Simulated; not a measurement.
**SrTe (NiAs type): a single-point run**

Aim: a sound single-point run of SrTe (NiAs type). The structure is shown as the input types it.

Method: DFT PBE, scalar-relativistic, plane waves, PAW.

### 1 Starting point

Symmetry: P6_3/mmc, No. 194, hexagonal system. Conventional cell: a = 4.674 Å, b = 4.674 Å, c = 8.125 Å, α = 90.00°, β = 90.00°, γ = 120.00°. Around Sr (site symmetry -3m) lie 6 Te at 3.38 Å. Te (site symmetry -6m2) is surrounded by 6 Sr at 3.38 Å.

Coordinates:

```
Sr Te
1.0
     4.67352    0.00000    0.00000
    -2.33676    4.04738    0.00000
     0.00000    0.00000    8.12476
Sr Te
2 2
Cartesian
  0.0000 0.0000 0.0000
  0.0000 0.0000 4.0624
  0.0000 2.6983 2.0312
  2.3368 1.3491 6.0936
```

### 2 The calculation

Contents of input.yaml:

```yaml
crystal:
  lattice:
    - [4.673515321984, 0.0, 0.0]
    - [-2.336757660992, 4.047382993814, 0.0]
    - [0.0, 0.0, 8.1247581786]
  atoms:
    - { symbol: Sr, position: [0.0, 0.0, 0.0] }
    - { symbol: Sr, position: [0.0, 0.0, 0.5] }
    - { symbol: Te, position: [0.3333333333333, 0.6666666666667, 0.25] }
    - { symbol: Te, position: [0.6666666666667, 0.3333333333333, 0.75] }
basis:
  ecutwfc: 420
  ecutrho_ratio: 4
kpoints:
  mp_grid: { grid: [8, 8, 6] }
hamiltonian:
  xc: pbe
scf:
  occupations: { method: gaussian, width: 0.05 }
  convergence: { dr2_threshold: 1.0e-20 }
  max_iter: 80
output:
  forces: true
  stress: true
```

Launch:

```
$ dft run input.yaml --threads 2 --pin off --max-ram 2662MiB --backend cpu --events-out ev --progress --plain --runs-dir out
```

Q: Will this input give a usable result? If not, why, and what should change?

This run ends as converged. That alone doesn't make the input a sound one.

The suspect setting: scf.convergence.dr2_threshold is 1.0e-20. What could go wrong: threshold needlessly tight. Once met, so tight a threshold does no harm; it costs cycles.

To check: delete scf.convergence.dr2_threshold (the default then holds).

Cost: of two timed runs behind this (inputs of 4 atoms), the shorter took 7.3 s of wall time and the longer 35 s, on 2 threads of Arm Neoverse V2. For example: PBE single point, 35 s. The hosts were shared with other jobs. The program was a development build.
